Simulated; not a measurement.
All numbers below come from DFT PBE, scalar-relativistic, plane waves, PAW. All cells share a 420 eV cutoff and Γ-centred k meshes spaced about 0.3 Å⁻¹ or finer (0.25 for metals, 2π included). No spin polarisation.

These are static total energies at zero pressure.

Two forms of Si4Mo3 were relaxed alike.

A. Space group I-43d (No. 220), cubic, a = 7.444 Å. Si is surrounded by 6 Mo at 2.57–2.58 Å and 3 Si at 2.78 Å; Mo has 8 Si at 2.57–2.58 Å.

B. Space group I4/mmm (No. 139), tetragonal, a = 3.198 Å, c = 19.031 Å. Around Si on its first site lie 5 Mo at 2.60–2.61 Å, 5 Si at 2.62–2.65 Å and 4 Si at 3.20 Å; around Si on its second site lie 5 Mo at 2.57–2.69 Å, 4 Si at 2.65 Å, 1 Mo at 2.91 Å and 4 Si at 3.20 Å; Mo on a site of symmetry 4/mmm has 10 Si at 2.61–2.69 Å and 4 Mo at 3.20 Å; around Mo on a site of symmetry 4mm lie 5 Si at 2.57–2.60 Å, 4 Mo at 2.82 Å, 1 Si at 2.91 Å and 4 Mo at 3.20 Å.

Task: Which would you expect to be lower, and how large is the difference?

Result: B is lower, by 0.47 eV/atom. A has space group I-43d (No. 220), 14.7 Å³/atom and no gap on its mesh; B has space group I4/mmm (No. 139), 13.9 Å³/atom and no gap. Counting Si atoms around Mo (those within 1.25 times the shortest such distance or 1.15 times the sum of covalent radii; a plus sign parts nearer from farther groups; a slash parts the counts of unlike sites), A has Mo 8 and B has Mo 5+1/10. The denser one is the lower, and pressure would at first widen the difference. Both come from trial cells of a structure search.

Trial moments fell under 0.15 μB along the way in I-43d and I4/mmm; another start might hold them. With atoms moved at random, B came back. A had no clear such test and can be a saddle point.

Wall-clock times, where recorded: PBE single point (2 runs, 7 to 14 atoms), 30 to 34 s each on one thread; PBE cell relaxation (2 runs, 7 to 14 atoms), 72 s to 3 min each on one thread; PBE phonon run, 15 min on 3 threads. They ran on Intel Xeon 6975P-C (Granite Rapids). Launch command of the longest: `dft run input.yaml --threads 3 --pin off --max-ram 7680MiB --backend cpu --events-out ev --progress --plain --runs-dir out`. This isn't a like-for-like benchmark. The hosts were shared with other jobs. The program was a development build.
